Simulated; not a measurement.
MgZnO2, ordered on the zincblende lattice (R3m) with 4 atoms a cell, relaxed with r2SCAN. Space group R3m (No. 160), trigonal; conventional cell a = 3.228 Å, c = 15.709 Å, 11.81 Å³ an atom. Mg has 4 O at 1.96–1.97 Å; Zn has 4 O at 1.97–1.98 Å; O has 3 Mg at 1.96 Å and 1 Zn at 1.97 Å; O has 1 Mg at 1.97 Å and 3 Zn at 1.98 Å.

The axes x, y and z are those of this cell:
```
CELL_PARAMETERS angstrom
1.61376 0.93170 5.23638
-1.61376 0.93170 5.23638
0.00000 -1.86341 5.23638
ATOMIC_POSITIONS crystal
Mg 0.00124 0.00124 0.00124
Zn 0.49922 0.49922 0.49922
O 0.37384 0.37384 0.37384
O 0.87570 0.87570 0.87570
```

Unstrained: With PBE the gap is 1.723 eV and direct, at Γ. The r2SCAN gap is direct at Γ: 2.216 eV. The HSE06 gap is direct at Γ: 3.405 eV. Meshes: PBE 10×10×10, r2SCAN 10×10×10, HSE06 6×6×6. Strains are changes of length per length, and xy shears are angles. After each strain the atoms were relaxed again with r2SCAN within the symmetry that the strain leaves, so tilts or polar shifts that break it weren't tested; points keep the names that they have in the unstrained zone. (Calculated; spin-unpolarised; the phase may be known or hypothetical.)

Q: Estimate what xy shear, engineering strain (angle) +2.46 % does to the gap.

A: PBE: the gap goes from 1.723 to 1.682 eV (-0.041 eV); with r2SCAN the top three valence levels at Γ, grouped 2+1 from the top over 272 meV, become 1+1+1 over 310 meV. r2SCAN: the gap goes from 2.216 to 2.175 eV (-0.041 eV). The r2SCAN energy rises by 1.3 meV an atom.

The splittings at Γ are without spin-orbit coupling, which regroups them where it is of like size or larger.

Wall times with 4 atoms in the input: PBE band structure, 7.8 s on 2 threads; PBE single point, 17 s on 4 threads; r2SCAN single point (2 runs), 19 to 47 s each on 2 to 4 threads; r2SCAN relaxation, 35 s on 2 threads; PBE relaxation, 64 s on 2 threads; HSE06 single point, 1.9 min on 2 threads. They ran on AMD EPYC 7R43 (Zen 3) or Arm Neoverse V2. Each time covers all that its run computed. The hosts were shared, so the times are rough. The program was a development build.
